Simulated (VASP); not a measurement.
GeSe, 2 atoms in the cell. Symmetry: F-43m, No. 216, cubic system. The conventional cell has a = 6.348 Å, b = 6.348 Å, c = 6.348 Å, α = 90.00°, β = 90.00°, γ = 90.00°. Around Ge (site symmetry -43m) lie 4 Se at 2.75 Å. Se (site symmetry -43m) is surrounded by 4 Ge at 2.75 Å. The cell was built by a generator and needn't be a form met in nature. The cell isn't the ideal one: ordered vacancies on the anion sites of fluorite (F-43m, No. 216).

* Program: VASP 6.6.1
* Task: single point
* Functional: PBE
* Potentials or basis: VASP PAW PBE potentials, release 64 (Ge_d, Se)
* Cutoff: 520 eV
* k mesh: 6 × 6 × 6
* Occupations: gaussian, width 0.1 eV
* Spin: no spin polarisation
* Dipole correction: no
* Further INCAR settings: ALGO = Fast; EDIFF = 1e-06; NBANDS = 17

Potentials or basis: VASP PAW PBE potentials, release 64 (Ge_d, Se).

The run is started by

```console
$ cat potpaw_PBE.64/Ge_d/POTCAR potpaw_PBE.64/Se/POTCAR > POTCAR
$ mpirun -np 1 vasp_std > vasp.out
```

Hardware: 1 thread of Intel(R) Xeon(R) 6975P-C (Granite Rapids), with other jobs on the host.

Problem. Estimate the wall time of this run.

Solution. Run time: 17 s on 1 thread of Intel(R) Xeon(R) 6975P-C (Granite Rapids), on a shared host, peak memory 0.2 GiB. Counts: scf iterations 13, k points 16.
